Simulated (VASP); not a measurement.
# Settings for GaN: mode Grüneisen parameters at the zone centre

GaN, F-43m (no. 216), 2 atoms in the cell. PBE, mode Grueneisen parameters; PAW potentials Ga_d, N (PBE set). VASP 6.6.1.

Wanted: mode Grüneisen parameters within 0.05.

Geometry: relaxed with this functional.

The series start from Plane-wave cutoff (eV): 520; k mesh: 8x8x8; SCF threshold (eV): 1e-7; Precision mode: Accurate. Each series keeps the choices made before it, and each single choice may use up half of a tolerance. Times cover all steps of a run.

## Plane-wave cutoff (eV)

| Plane-wave cutoff (eV) | Mode Grüneisen parameters, largest deviation |
|---|---|
| 400 | 0.010 |
| 460 | 0.008 |
| 520 | 0.010 |
| 600 | 0.004 |
| 720 (reference) | 0.000 |

Chosen: 400, the loosest value from which every tighter one stays within half of the tolerance.

## k mesh

| k mesh | Mode Grüneisen parameters, largest deviation |
|---|---|
| 6x6x6 | 0.003 |
| 8x8x8 | 0.001 |
| 10x10x10 | 0.001 |
| 12x12x12 (reference) | 0.000 |

Chosen: 6x6x6.

## SCF threshold (eV)

| SCF threshold (eV) | Mode Grüneisen parameters, largest deviation |
|---|---|
| 1e-6 | 0.001 |
| 1e-7 | 0.000 |
| 1e-8 (reference) | 0.000 |

Chosen: 1e-6.

## Precision mode

| Precision mode | Mode Grüneisen parameters, largest deviation | Time (s) |
|---|---|---|
| Accurate | 0.000 | 82 |
| Normal | 0.052 | 68 |
| Single | 0.092 | 66 |

Chosen: Accurate; no other choice that stays within half of the tolerance saves 30 % of the time.

## All choices together

| Input | Mode Grüneisen parameters, largest deviation |
|---|---|
| program defaults, k mesh 6x6x6 (naive) | 0.055 |
| chosen settings | 0.007 |
| reference settings throughout | 0.000 |

The tolerance is met.

Values of the reference run: Mode Grüneisen parameters: 1.481, 1.481, 1.481.

## The input

INCAR:
```
SYSTEM = GaN
PREC     = Accurate       ! precision mode
ENCUT    = 400            ! plane-wave cutoff, eV
EDIFF    = 1E-6           ! SCF threshold, eV
ISMEAR   = 0              ! smearing method
SIGMA    = 0.02           ! smearing width, eV
LREAL    = .False.        ! projectors in reciprocal space
LASPH    = .True.         ! aspherical terms in the spheres
ALGO     = Normal         ! electronic algorithm
NELM     = 120            ! most SCF steps
LWAVE    = .False.        ! write WAVECAR
LCHARG   = .False.        ! write CHGCAR
GGA      = PE             ! functional
KPAR     = 2            
IBRION   = 6              ! ionic algorithm
NFREE    = 2            
POTIM    = 0.015          ! step
NSW      = 1              ! ionic steps
ISIF     = 2              ! what is computed and relaxed
```

KPOINTS:
```
Automatic mesh
0
Gamma
  6 6 6
  0 0 0
```

POSCAR.step1:
```
GaN
 1.0000000000000000
     0.0000000000000000    2.2665530191401468    2.2665530191401468
     2.2665530191401468    0.0000000000000000    2.2665530191401468
     2.2665530191401468    2.2665530191401468    0.0000000000000000
 Ga  N
   1   1
Direct
  0.0000000000000000  0.0000000000000000 -0.0000000000000000
  0.2500000000000000  0.2500000000000000  0.2500000000000000
```

POSCAR.step2:
```
GaN
 1.0000000000000000
     0.0000000000000000    2.2741589587585178    2.2741589587585178
     2.2741589587585178    0.0000000000000000    2.2741589587585178
     2.2741589587585178    2.2741589587585178    0.0000000000000000
 Ga  N
   1   1
Direct
  0.0000000000000000  0.0000000000000000 -0.0000000000000000
  0.2500000000000000  0.2500000000000000  0.2500000000000000
```

POSCAR.step3:
```
GaN
 1.0000000000000000
     0.0000000000000000    2.2817143596392961    2.2817143596392961
     2.2817143596392961    0.0000000000000000    2.2817143596392961
     2.2817143596392961    2.2817143596392961    0.0000000000000000
 Ga  N
   1   1
Direct
  0.0000000000000000  0.0000000000000000 -0.0000000000000000
  0.2500000000000000  0.2500000000000000  0.2500000000000001
```

Commands (each step's output is kept before the next begins):
```
cat potpaw_PBE.64/Ga_d/POTCAR potpaw_PBE.64/N/POTCAR > POTCAR
cp POSCAR.step1 POSCAR
mpirun -np 2 vasp_std > vasp.out
rm WAVECAR CHG
cp POSCAR.step2 POSCAR
mpirun -np 2 vasp_std > vasp.out
rm WAVECAR CHG
cp POSCAR.step3 POSCAR
mpirun -np 2 vasp_std > vasp.out
```

Limits: the long-range field of polar modes isn't in these frequencies, so the longitudinal modes come out as transverse ones; the cell was relaxed beforehand at a higher cutoff and on a dense mesh; whether these settings would do for relaxing it wasn't tried.

The chosen input took VASP 6.6.1 82 s on 2 cores (Intel Xeon Platinum 8259CL @ 2.50GHz (Skylake/Cascade Lake)), a shared host.

## An input that fails: cutoff far too low

It runs to its end, but against the unchanged starting input it is off by 0.136 in the mode Grüneisen parameters.

Changes against the starting input:
```
(all steps)
- ENCUT = 520
+ ENCUT = 240
```
